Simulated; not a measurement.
Computed with an electronic-structure code, DFT PBE, scalar-relativistic, plane waves, PAW. All cells share a 420 eV cutoff and Γ-centred k meshes spaced at most about 0.3 Å⁻¹ (about 0.25 or finer for metals, 2π included). No spin polarisation.

All energies are static (0 K, no zero-point motion).

Two relaxed structures of TaTi4:

A.

```xyz
5
Lattice="-1.6357 1.6357 8.1514 1.6357 -1.6357 8.1514 1.6357 1.6357 -8.1514" Properties=species:S:1:pos:R:3 pbc="T T T"
Ti    0.0000    0.0000    9.7302
Ti    0.0000    0.0000    6.5727
Ti    0.0000    0.0000    3.2527
Ti    0.0000    0.0000   13.0502
Ta    0.0000    0.0000    0.0000
```

B.

```xyz
5
Lattice="-3.6063 3.6063 1.6756 3.6063 -3.6063 1.6756 3.6063 3.6063 -1.6756" Properties=species:S:1:pos:R:3 pbc="T T T"
Ti    0.7164    2.1251    1.6756
Ti    2.1251   -0.7164    1.6756
Ti    2.8899    1.4812    0.0000
Ti    1.4812    4.3227    0.0000
Ta    0.0000    0.0000    0.0000
```

Question: Which would you expect to be lower, and how large is the difference?

Answer: They are level within the accuracy (5 meV/atom apart, with B the lower in these runs). A has Ti and Ta ordered on bcc sites, space group I4/mmm (No. 139), 17.4 Å³/atom and no gap on its mesh; B has Ti and Ta ordered on bcc sites, space group I4/m (No. 87), 17.4 Å³/atom and no gap. Even the lower one lies +0.10 eV/atom against the reference forms of the elements (uncorrected), so neither is stable at this level. In A, around Ti on its first site lie 4 Ta at 2.80 Å, 4 Ti at 2.86 Å and 6 Ti at 3.16–3.32 Å; around Ti on its second site lie 8 Ti at 2.84–2.86 Å, 1 Ta at 3.25 Å and 5 Ti at 3.27–3.32 Å; around Ta lie 8 Ti at 2.80 Å, 2 Ti at 3.25 Å and 4 Ta at 3.27 Å. In B, Ti is surrounded by 2 Ta at 2.80 Å, 6 Ti at 2.82–2.87 Å, 5 Ti at 3.17–3.35 Å and 1 Ta at 3.25 Å; Ta has 8 Ti at 2.80 Å, 4 Ti at 3.25 Å and 2 Ta at 3.35 Å. Both come from invented guesses. The lowest form computed isn't among them: it has Ti and Ta ordered on hcp sites, space group P6_3/mmc (No. 194), 17.6 Å³/atom and lies 36 meV/atom below the best shown.

For metals, differences of a few meV/atom aren't resolved. These runs have no spin–orbit coupling, which can matter for Ta. Cells relaxed within their symmetry can be saddle points. Some structure types and database cells were kept out of the candidates from the start, so a known form may be missing.
